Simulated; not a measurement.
Structure: MoSSe as a Janus 2H monolayer, at its r2SCAN minimum. The sheet's in-plane cell has a = 3.250 Å, b = 3.250 Å (γ = 120.0°), and its outermost atoms lie 3.21 Å apart along the normal. Mo has 3 S at 2.41 Å and 3 Se at 2.52 Å; S has 3 Mo at 2.41 Å; Se has 3 Mo at 2.52 Å.

```yaml
crystal:
  lattice:
    - [3.25012, 0.00000, 0.00000]
    - [-1.62506, 2.81469, 0.00000]
    - [0.00000, 0.00000, 30.77512]
  atoms:
    - { symbol: Mo, position: [0.33333, 0.66667, 0.29426] }
    - { symbol: S, position: [0.66667, 0.33333, 0.34363] }
    - { symbol: Se, position: [0.66667, 0.33333, 0.23944] }
```
Two periodic directions, a and b.

4 runs of the program on this cell differ in the functional (and in the settings that go with it). Levels are in eV from each run's valence top; v1 is the last filled band, c1 the first empty one.

Run A, mean stress -2.3 N/m (compression positive):
```
point     v2     v1    c1    c2
    Γ  -1.41  -0.01  3.53  3.53
    M  -0.97  -0.76  2.68  3.17
    K  -2.43   0.00  2.00  3.63
```

Run B, mean stress +0.7 N/m (compression positive):
```
point     v2     v1    c1    c2
    Γ  -2.29  -0.99  7.33  8.19
    M  -2.07  -1.79  7.39  7.65
    K  -4.11   0.00  5.39  8.64
```

Run C, mean stress -2.4 N/m (compression positive):
```
point     v2     v1    c1    c2
    Γ  -1.42  -0.02  4.23  4.23
    M  -0.99  -0.79  3.37  3.88
    K  -2.48   0.00  2.66  4.34
```

Run D, mean stress -4.1 N/m (compression positive):
```
point     v2     v1    c1    c2
    Γ  -1.28   0.00  2.78  2.78
    M  -0.81  -0.63  2.02  2.46
    K  -2.06  -0.06  1.49  2.82
```

**Question.** Match the runs to LDA, HSE06, PBE0, Hartree-Fock.

**Answer.** A is HSE06, B is Hartree-Fock, C is PBE0, D is LDA. In order of the gap: LDA 1.49, HSE06 2.00, PBE0 2.66, Hartree-Fock 5.39 eV.

The calculation is spin-unpolarised, and the structure need not be a phase that has been made.

The runs are scalar-relativistic, without spin-orbit coupling.

The program warns that its thresholds are loose for a hybrid's stress.

The meshes of the hybrids are coarse, so their gaps aren't converged to the digits shown.

Cost: 7 timed runs behind this (inputs of 3 atoms) needed 7.8 to 35 s of wall time each (median 21 s), on 2 threads of AMD EPYC 7R13 (Zen 3), plus one NVIDIA H100 GPU for 5 of the runs. Among them: LDA single point, 7.8 s on 2 threads; PBE band structure, 10 s on 2 threads; PBE relaxation, 17 s on one NVIDIA H100 GPU, with 2 threads; r2SCAN relaxation, 21 s on one NVIDIA H100 GPU, with 2 threads; HSE06 single point, 30 s on one NVIDIA H100 GPU, with 2 threads; PBE0 single point, 32 s on one NVIDIA H100 GPU, with 2 threads. Each time covers all that its run computed. The hosts were shared, so the times are rough. The program was a development build.
